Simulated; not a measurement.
The calculation used an electronic-structure code, DFT PBE, scalar-relativistic, plane waves, PAW. Settings: cutoff 420 eV, Γ-centred meshes spaced at most about 0.3 Å⁻¹, and about 0.25 Å⁻¹ or finer for metals (2π included), Gaussian smearing. No spin polarisation.

Each guess is relaxed in cell and atoms at zero pressure, on a coarse mesh first where it starts far from rest and then on a converged one. The steps can't lower the symmetry of the start, but it can rise. Energies are static (0 K, no zero-point motion).

Two unrelaxed guesses for SnBi3O:

A.

```cif
data_structure
_symmetry_space_group_name_H-M 'Pm-3m'
_symmetry_Int_Tables_number 221
_cell_length_a 5.2064
_cell_length_b 5.2064
_cell_length_c 5.2064
_cell_angle_alpha 90.000
_cell_angle_beta 90.000
_cell_angle_gamma 90.000
_cell_volume 141.13
loop_
_atom_site_label
_atom_site_type_symbol
_atom_site_symmetry_multiplicity
_atom_site_Wyckoff_symbol
_atom_site_fract_x
_atom_site_fract_y
_atom_site_fract_z
_atom_site_occupancy
Sn1 Sn 1 a 0.00000 0.00000 0.00000 1
Bi1 Bi 3 c 0.50000 0.50000 0.00000 1
O1 O 1 b 0.50000 0.50000 0.50000 1
```

B.

```cif
data_structure
_symmetry_space_group_name_H-M 'Pm-3m'
_symmetry_Int_Tables_number 221
_cell_length_a 4.7565
_cell_length_b 4.7565
_cell_length_c 4.7565
_cell_angle_alpha 90.000
_cell_angle_beta 90.000
_cell_angle_gamma 90.000
_cell_volume 107.61
loop_
_atom_site_label
_atom_site_type_symbol
_atom_site_symmetry_multiplicity
_atom_site_Wyckoff_symbol
_atom_site_fract_x
_atom_site_fract_y
_atom_site_fract_z
_atom_site_occupancy
Sn1 Sn 1 b 0.50000 0.50000 0.50000 1
Bi1 Bi 3 c 0.50000 0.50000 0.00000 1
O1 O 1 a 0.00000 0.00000 0.00000 1
```

Question: Which guess leads to the lower structure, and by how much?

Answer: A ends lower, by 1.30 eV/atom. A: Pm-3m at 28.2 Å³/atom → Pm-3m (antiperovskite type) at 25.8 Å³/atom; B: Pm-3m at 21.5 Å³/atom → Pm-3m (antiperovskite type) at 38.7 Å³/atom. Counting Bi or Sn atoms around O (for each partner element, those within 1.25 times its shortest distance or 1.15 times the sum of covalent radii, where it is the nearest in units of that sum or under 1.3; the shortest distance is added where it is long for a bond), the end of A has O 6 from 2.5 Å and the end of B has O 12 from 4.1 Å. End of A. Conventional cell: a = 5.055 Å. Sn has 12 Bi at 3.57 Å; around Bi lie 2 O at 2.53 Å, 4 Sn at 3.57 Å and 8 Bi at 3.57 Å; around O lie 6 Bi at 2.53 Å. End of B. Conventional cell: a = 5.782 Å. Sn is surrounded by 6 Bi at 2.89 Å; Bi has 2 Sn at 2.89 Å, 4 O at 4.09 Å and 8 Bi at 4.09 Å; O has 12 Bi at 4.09 Å (long contacts).

Ends held by symmetry can be saddle points. These runs have no spin–orbit coupling, which can matter for Bi.
